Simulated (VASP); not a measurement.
# Ge: surface energy

Ge, slab, 6 atoms in the cell. PBEsol; PAW potentials Ge_d (PBE set).

Crystal: Ge, Fd-3m; Vacuum (Å): 12; k-point spacing in the plane (1/Å): 0.35; Face: (1 1 1); Atomic planes: 6; Free planes on each face: all; Starting cell: bulk cell relaxed first with the same functional.

## Input

INCAR.step1:
```
SYSTEM = Ge
PREC = Accurate
ENCUT = 460
EDIFF = 1E-7
ISMEAR = 0
SIGMA = 0.05
LREAL = .FALSE.
LASPH = .TRUE.
ALGO = Normal
NELM = 120
LWAVE = .FALSE.
LCHARG = .FALSE.
GGA = PS
KPAR = 4
```

INCAR.step3, as INCAR.step1 but for:
```
+ LVHAR = .TRUE.
+ LVACPOTAV = .TRUE.
+ LDIPOL = .TRUE.
+ IDIPOL = 3
+ DIPOL = 0.5 0.5 0.5
+ IBRION = 2
+ NSW = 80
+ EDIFFG = -0.005
+ ISIF = 2
```

KPOINTS.step1:
```
Automatic mesh
0
Gamma
  6 6 17
  0 0 0
```

KPOINTS.step2:
```
Automatic mesh
0
Gamma
  6 6 1
  0 0 0
```

POSCAR.step1:
```
Ge
1.0
    4.0068926609      0.0000000000      0.0000000000
   -2.0034463305      3.4700708346      0.0000000000
    2.0034463305      1.1566902782      3.2716141578
Ge
2
Direct
    0.5000000000      0.7500000000      0.7500000000
    0.0000000000      0.0000000000      0.0000000000
```

POSCAR.step2:
```
Ge
1.0
    4.0068926609      0.0000000000      0.0000000000
   -2.0034463305      3.4700708346      0.0000000000
    0.0000000000      0.0000000000     19.3611318534
Ge
6
Direct
    0.7500000000      0.8750000000      0.3098992376
    0.4166666667      0.2083333333      0.3521438514
    0.4166666667      0.2083333333      0.4788776931
    0.0833333334      0.5416666667      0.5211223069
    0.0833333334      0.5416666667      0.6478561486
    0.7500000001      0.8750000000      0.6901007624
```

Commands (each step's output is kept before the next begins):
```
cat potpaw_PBE.64/Ge_d/POTCAR > POTCAR
cp INCAR.step1 INCAR
cp KPOINTS.step1 KPOINTS
cp POSCAR.step1 POSCAR
mpirun -np 4 vasp_std > vasp.out
rm WAVECAR CHG
cp KPOINTS.step2 KPOINTS
cp POSCAR.step2 POSCAR
mpirun -np 4 vasp_std > vasp.out
rm WAVECAR CHG
cp INCAR.step3 INCAR
mpirun -np 4 vasp_std > vasp.out
```

## Result

- Surface energy (J/m²): 1.12
- Surface energy, atoms not relaxed (J/m²): 1.14
- Work function, upper and lower face (eV): 4.59, 4.59

Work function: 4.59 eV on both faces.

Spacings from the top against the bulk: -5.3 %, +3.9 %, -2.2 %.

Limits: The face is cut as in the bulk; no reconstruction is tried; band edges are those on the mesh, and even and odd meshes hold different points.

VASP 6.6.1 took 594 s on 4 cores (Intel Xeon Platinum 8259CL @ 2.50GHz (Skylake/Cascade Lake)), a shared host.
